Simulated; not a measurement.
These are results of an electronic-structure code, DFT PBE, scalar-relativistic, plane waves, PAW, not measurements. Each cell gets a short relaxation within its symmetry: 420 eV, a coarse mesh through Γ, smearing of 0.2 eV, at most 16 steps to 0.08 eV/Å and 0.8 GPa. No spin polarisation. Energies are free energies per atom, good to about 0.1 eV/atom between metallic cells, end volumes are rough, and groups of ends are read at 0.1 Å.

Two unrelaxed guesses for BiSb₄:

A.

```xyz
5
Lattice="-3.1804 3.1804 3.9068 3.1804 -3.1804 3.9068 3.1804 3.1804 -3.9068" Properties=species:S:1:pos:R:3 pbc="T T T"
Sb    0.0000    0.0000    5.8794
Sb    0.0000    3.1804    3.5460
Sb    3.1804    0.0000    3.5460
Sb    0.0000    0.0000    2.9275
Bi    0.0000    0.0000    0.7324
```

B.

```xyz
5
Lattice="5.3714 0.0000 0.0000 0.0000 5.3714 0.0000 0.0000 0.0000 5.3714" Properties=species:S:1:pos:R:3 pbc="T T T"
Sb    0.0000    2.6857    2.6857
Sb    2.6857    0.0000    2.6857
Sb    2.6857    2.6857    0.0000
Sb    2.6857    2.6857    2.6857
Bi    0.0000    0.0000    0.0000
```

Task: Compare their energies before and after the relaxation.

Result: As given, B is lower by 0.55 eV/atom. Relaxed, A is lower by 0.39 eV/atom, so the order turns round. A goes from I4mm at 31.6 Å³/atom to I4mm at 32.7 Å³/atom and gains 1.05 eV/atom. B goes from Pm-3m at 31.0 Å³/atom to Pm-3m at 35.8 Å³/atom and gains 0.11 eV/atom. The closest pair in A goes from Bi–Sb at 2.20 Å to Sb–Sb at 2.99 Å. The closest pair in B goes from Sb–Sb at 2.69 Å to Sb–Sb at 2.82 Å. At the end: counting Sb atoms around Bi (those within 1.25 times the shortest such distance or 1.15 times the sum of covalent radii, 1.27 where that leaves under three; a plus sign parts nearer from farther groups; the shortest distance is added where it exceeds 1.18 times the sum of covalent radii), A has Bi 1+5 and B has Bi 12+8 from 4.0 Å. A and B both hold Sb–Sb bonds in all directions. The lowest end among all the guesses of this search lies 0.15 eV/atom under the better of the two.

Spin–orbit coupling, which can matter for Bi and Sb, is left out.

Of two of the runs behind this (PBE cell relaxation; inputs of 5 atoms), the shorter took 5.6 s of wall time and the longer 79 s, on one thread of Arm Neoverse V2. Launch command: `dft run input.yaml --threads 1 --pin off --max-ram 2560MiB --backend cpu --events-out ev --progress --plain --runs-dir out`. The hosts were shared with other jobs. The program was a development build.
